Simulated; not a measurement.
Method: DFT PBE, scalar-relativistic, plane waves, PAW. Several structures of Cs4Al3Os were relaxed, and the powder pattern of one of them was computed from 10° to 70° in 2θ (λ = 1.5406 Å; lines under 1 % are left out).

Cu Kα1 powder pattern (kinematic, no thermal factors).
2θ (°) (relative intensity): 13.99 (4), 14.56 (9), 19.10 (5), 20.24 (3), 20.36 (11), 21.05 (5), 23.75 (41), 24.10 (6), 25.12 (100), 25.69 (99), 27.97 (5), 28.19 (3), 28.57 (4), 29.36 (43), 30.22 (5), 31.86 (9), 32.20 (20), 32.66 (1), 34.27 (23), 35.26 (2), 35.99 (5), 36.41 (3), 37.41 (11), 38.11 (24), 38.50 (3), 38.75 (20), 39.42 (2), 41.15 (2), 41.43 (3), 41.60 (1), 42.85 (7), 43.32 (8), 44.10 (1), 44.51 (1), 45.49 (2), 45.74 (20), 47.07 (38), 47.30 (8), 48.60 (1), 49.35 (20), 49.57 (16), 49.76 (2), 49.89 (16), 49.91 (2), 50.45 (2), 51.01 (5), 51.22 (1), 52.79 (10), 53.67 (2), 53.90 (5), 54.22 (2), 54.42 (4), 55.77 (2), 56.66 (18), 57.50 (3), 57.80 (1), 59.13 (5), 59.45 (2), 60.91 (5), 61.25 (2), 61.64 (3), 61.92 (3), 62.28 (8), 63.04 (5), 64.90 (14), 64.93 (1), 65.37 (2), 66.05 (3), 66.33 (5), 66.60 (1), 67.29 (3), 67.38 (7), 67.38 (3), 68.15 (2), 69.27 (2), 69.65 (1), 69.72 (4)

Task: Which structure gives it?
A.

```cif
data_structure
_symmetry_space_group_name_H-M 'P6/mmm'
_symmetry_Int_Tables_number 191
_cell_length_a 6.6999
_cell_length_b 6.6999
_cell_length_c 9.7934
_cell_angle_alpha 90.000
_cell_angle_beta 90.000
_cell_angle_gamma 120.000
_cell_volume 380.71
loop_
_atom_site_label
_atom_site_type_symbol
_atom_site_symmetry_multiplicity
_atom_site_Wyckoff_symbol
_atom_site_fract_x
_atom_site_fract_y
_atom_site_fract_z
_atom_site_occupancy
Cs1 Cs 2 c 0.33333 0.66667 0.00000 1
Cs2 Cs 2 d 0.33333 0.66667 0.50000 1
Al1 Al 2 e 0.00000 0.00000 0.75560 1
Al2 Al 1 b 0.00000 0.00000 0.50000 1
Os1 Os 1 a 0.00000 0.00000 0.00000 1
```

B.

```cif
data_structure
_symmetry_space_group_name_H-M 'P-3m1'
_symmetry_Int_Tables_number 164
_cell_length_a 6.4987
_cell_length_b 6.4987
_cell_length_c 9.8749
_cell_angle_alpha 90.000
_cell_angle_beta 90.000
_cell_angle_gamma 120.000
_cell_volume 361.18
loop_
_atom_site_label
_atom_site_type_symbol
_atom_site_symmetry_multiplicity
_atom_site_Wyckoff_symbol
_atom_site_fract_x
_atom_site_fract_y
_atom_site_fract_z
_atom_site_occupancy
Cs1 Cs 2 d 0.66667 0.33333 0.41235 1
Cs2 Cs 2 d 0.66667 0.33333 0.86442 1
Al1 Al 1 a 0.00000 0.00000 0.00000 1
Al2 Al 2 c 0.00000 0.00000 0.74402 1
Os1 Os 1 b 0.00000 0.00000 0.50000 1
```

C.

```cif
data_structure
_symmetry_space_group_name_H-M 'Pmm2'
_symmetry_Int_Tables_number 25
_cell_length_a 4.6437
_cell_length_b 6.0788
_cell_length_c 12.6535
_cell_angle_alpha 90.000
_cell_angle_beta 90.000
_cell_angle_gamma 90.000
_cell_volume 357.19
loop_
_atom_site_label
_atom_site_type_symbol
_atom_site_symmetry_multiplicity
_atom_site_Wyckoff_symbol
_atom_site_fract_x
_atom_site_fract_y
_atom_site_fract_z
_atom_site_occupancy
Cs1 Cs 1 d 0.50000 0.50000 0.82974 1
Cs2 Cs 1 c 0.50000 0.00000 0.36734 1
Cs3 Cs 1 a 0.00000 0.00000 0.64675 1
Cs4 Cs 1 b 0.00000 0.50000 0.15768 1
Al1 Al 1 c 0.50000 0.00000 0.03748 1
Al2 Al 1 a 0.00000 0.00000 0.96147 1
Al3 Al 1 b 0.00000 0.50000 0.47328 1
Os1 Os 1 d 0.50000 0.50000 0.52625 1
```

Result: C. Its strongest line, at 2θ = 25.12°, has d = λ/(2 sin θ) = 3.543 Å and is the (1 1 1) reflection of the conventional Pmm2 cell with a = 4.644 Å, b = 6.079 Å, c = 12.653 Å. The others have their strongest lines at 26.6° (A); 27.4° (B).

The cells needn't be stable.
